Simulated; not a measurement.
Ca2Sn: sound and stiffness along [100], [110] and [111]

Method: DFT LDA, scalar-relativistic, plane waves, PAW. Plane waves to 420 eV; Γ-centred k mesh 6×6×6; fixed occupations. No spin polarisation.

The cell is fixed (symmetry leaves no force on the atoms) and stands under -0.2 GPa:
```yaml
crystal:
  lattice:
    - [0.00000, 3.68770, 3.68770]
    - [3.68770, 0.00000, 3.68770]
    - [3.68770, 3.68770, 0.00000]
  atoms:
    - { symbol: Sn, position: [0.00000, 0.00000, 0.00000] }
    - { symbol: Ca, position: [0.25000, 0.25000, 0.25000] }
    - { symbol: Ca, position: [0.75000, 0.75000, 0.75000] }
```

The cell is the ideal cubic antifluorite prototype; whether it is the stable structure of this composition wasn't checked.

With ions relaxed, on the cubic axes: C11 = 70.0, C12 = 18.0, C44 = 20.6 GPa. The density is 3.292 g/cm³. Zone-centre modes weren't checked beside this run.

Q: Is the crystal stable against strain, and how anisotropic is it?

A: Born's conditions hold: C11 + 2C12 = 106.0, C11 − C12 = 51.9 and C44 = 20.6 GPa are all positive. B = (C11 + 2C12)/3 = 35.3 GPa. The two shear moduli are C44 and C′ = (C11 − C12)/2 = 26.0 GPa, so Zener's ratio is A = C44/C′ = 0.79: the shear C44 is the soft one, as in NaCl, KCl, the halide perovskites and the bcc metals V, Nb, Cr and Mo. The Cauchy pressure C12 − C44 is -2.5 GPa; it would vanish for pair forces between atoms on inversion centres at zero pressure, and a negative value is usual with directional bonding, though many-body forces give one in some ionic oxides too.

Q: Give the sound speeds along the three symmetry directions.

A: The Christoffel equation gives ρv² for each branch:
| direction | branch | ρv² | GPa | v (m/s) |
| --- | --- | --- | --- | --- |
| [100] | L | C11 | 70.0 | 4610 |
| [100] | T (×2) | C44 | 20.6 | 2500 |
| [110] | L | (C11 + C12 + 2C44)/2 | 64.6 | 4429 |
| [110] | T, u ∥ [001] | C44 | 20.6 | 2500 |
| [110] | T, u ∥ [1-10] | (C11 − C12)/2 | 26.0 | 2809 |
| [111] | L | (C11 + 2C12 + 4C44)/3 | 62.8 | 4366 |
| [111] | T (×2) | (C11 − C12 + C44)/3 | 24.2 | 2709 |

Q: How does Young's modulus depend on direction?

A: Inverting gives S11 = 15.979, S12 = -3.274, S44 = 48.614 TPa⁻¹. Along a unit vector (l, m, n), 1/E = S11 − 2(S11 − S12 − S44/2)(l²m² + m²n² + n²l²), where the last bracket is 0, 1/4 and 1/3 for [100], [110] and [111]: E = 63, 54 and 52 GPa. With A < 1 the cube edge is stiffest. For a film on (001), the biaxial modulus is C11 + C12 − 2C12²/C11 = 79 GPa and the normal strain is −2C12/C11 = -0.52 times the in-plane one.

Time and hardware: the LDA elastic-constant run behind this (3 atoms in its input) took 72 s (wall time) on one thread (processor not recorded). The command was `dft run input.yaml --threads 1 --pin off --max-ram 1228MiB --backend cpu --events-out ev --progress --plain --runs-dir out`. The program was a development build.
